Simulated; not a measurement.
input.yaml

```yaml
crystal:
  lattice:
    - [2.8560852038, 0.0, 0.0]
    - [0.0, 2.8560852038, 0.0]
    - [0.0, 0.0, 2.8560852038]
  atoms:
    - { symbol: Ga, position: [0.0, 0.0, 0.0] }
hamiltonian:
  xc: revpbe
  pseudopotentials:
    kind: paw
    paw:
      Ga: "pseudopotentials/Ga.paw"
basis:
  ecutwfc: 420
  fft_grid_basis: typed
kpoints:
  mp_grid: { grid: [13, 13, 13], shift: [0, 0, 0] }
magnetization:
  spin_polarized: false
scf:
  occupations: { method: fermi_dirac, width: 0.1 }
  lower_state_search: "off"
output:
  stress: true
```

Output

```
Engine: dft, aarch64-unknown-linux-gnu
Pseudopotentials: kind: paw
Pseudopotential: Ga, paw, valence charge 13, recommended cutoff 420 eV (normal) 
Functional definition: revPBE
  parameter kappa = 1.245
  parameter beta = 0.06672455060314922
  exchange = pbe_x(kappa = kappa, mu = beta*pi^2/3)
  correlation = pbe_c(beta = beta)
Crystal: 1 atoms, lattice volume = 23.298 Å³
Basis set: ecut = 420 eV, 461 PW (Γ)
Bands: 11, of which v1, the nominal top of the filled ones, is band 7 counted from 1 (6 counted from 0)
Symmetry: 48 space group operations
Space group: Pm-3m (ITA 221), of the structure as read, at distance tolerance 2.9e-5 Å
k-points: 84 of 2197
Non-local potential: Ga, projectors of the file, l = 0: 2, l = 1: 2, l = 2: 3, l = 3: 1
PAW form: soft (Blöchl's): semilocal exchange-correlation on the pseudo side does not see the compensation charge
PAW frozen core: Ga, regenerated for the run's functional, and the local potential with it (the file was generated under x = pbe(κ = 0.804, μ = 0.2195149727645171), c = pbe(β = 0.06672455060314922))
PAW one-centre angular grid: Ga, 590 points (default); XC on 64 Gauss nodes
Initial density: superposition of atomic densities (neutral atoms: chi_scale 0, normalization atom), corrected by the library's trained network
Initial wavefunctions: pseudopotential atomic-orbital guess
Functional: x = revpbe(κ = 1.245, μ = 0.2195149727645171), c = pbe(β = 0.06672455060314922)
SCF iter   1: F=—  HF=-3786.885727 eV  |F-HF|=—  |Δ(HF+E_count)|=         —  Δρ=2.82e-3  dr2=6.22e-4  ethr=1.77e-3  ⟨swp⟩=5.2  Hψ=5415  notcnv=0
SCF iter   2: F=—  HF=-3786.885336 eV  |F-HF|=—  |Δ(HF+E_count)|=   3.91e-4  Δρ=7.54e-4  dr2=9.68e-5  ethr=4.78e-6  ⟨swp⟩=2.0  Hψ=2026  notcnv=0
SCF iter   3: F=—  HF=-3786.885295 eV  |F-HF|=—  |Δ(HF+E_count)|=   4.10e-5  Δρ=5.61e-4  dr2=2.99e-5  ethr=7.44e-7  ⟨swp⟩=2.0  Hψ=1334  notcnv=0  defer=2
SCF iter   4: F=—  HF=-3786.885294 eV  |F-HF|=—  |Δ(HF+E_count)|=   1.37e-6  Δρ=1.84e-4  dr2=3.07e-6  ethr=2.30e-7  ⟨swp⟩=1.0  Hψ=912  notcnv=0  defer=2
iter 5 did not close the SCF: its close was put off for the readings that it lacked (scf_convergence_deferred on its scf_iter line)
SCF iter   5: F=-3786.885294 eV  HF=-3786.885294 eV  |F-HF|=4.44e-10  |Δ(HF+E_count)|=   1.86e-7  Δρ=2.16e-5  dr2=5.18e-8  ethr=2.36e-8  ⟨swp⟩=3.0  Hψ=1485  notcnv=0  defer=2
SCF iter   6: F=-3786.885294 eV  HF=-3786.885294 eV  |F-HF|=3.73e-11  |Δ(HF+E_count)|=   2.99e-9  Δρ=2.16e-6  dr2=4.42e-10  ethr=3.98e-10  ⟨swp⟩=2.1  Hψ=2812  notcnv=0
SCF 1 converged in 6 iterations: F = -3786.885294 eV  dr2 = 4.42e-10
SCF converged after 6 iterations
Free energy (F): -3786.885294 eV
Harris-Foulkes:  -3786.885294 eV  (|F-HF|=3.73e-11)
Internal energy: -3786.863159 eV  (E = F + TS)
E sigma→0 (E₀):  -3786.874226 eV
Entropy (-TS):   -0.022134 eV (-22.134 meV/atom)
Fermi energy:    7.092269 eV
--- Per-component energies (eV) ---
  E_band       = -67.187259
  E_kinetic    = 113.160385
  E_local      = -1969.505717  (includes V_loc(G=0)·N_el)
  E_nonlocal   = 421.826341
  E_hartree    = 914.384047
  E_xc         = -68.542188
  E_vxc        = -56.776679  (∫ρ·V_xc dr)
  E_paw        = -1989.330552  (= ΣΔE_a)
  E_vpaw       = -404.659185  (= ΣTr[D̂ρ^β])
  E_aug_tail   = -0.000146  (compensation charges beyond the density's cutoff)
  E_ewald      = -1208.765961
  E_core_change = -0.089369  (= ΣΔE_core)
  E_smearing   = -0.022134  (= −TS)
  E_closure    = -0.000000  (closes the sum)
  Σ components = -3786.885294   (vs F -3786.885294, Δ=0.00e0)
--- Stress (GPa, compression-positive) ---
       -3.455443       0.000000       0.000000
        0.000000      -3.455443       0.000000
        0.000000       0.000000      -3.455443
  P = ⅓ Tr σ = -3.4554 GPa (-34.554 kbar)
```

Run time: the revPBE equation of state behind this took 0.6 s of wall time on 2 threads of Arm Neoverse V2. The host was shared with other jobs. The program was a development build.
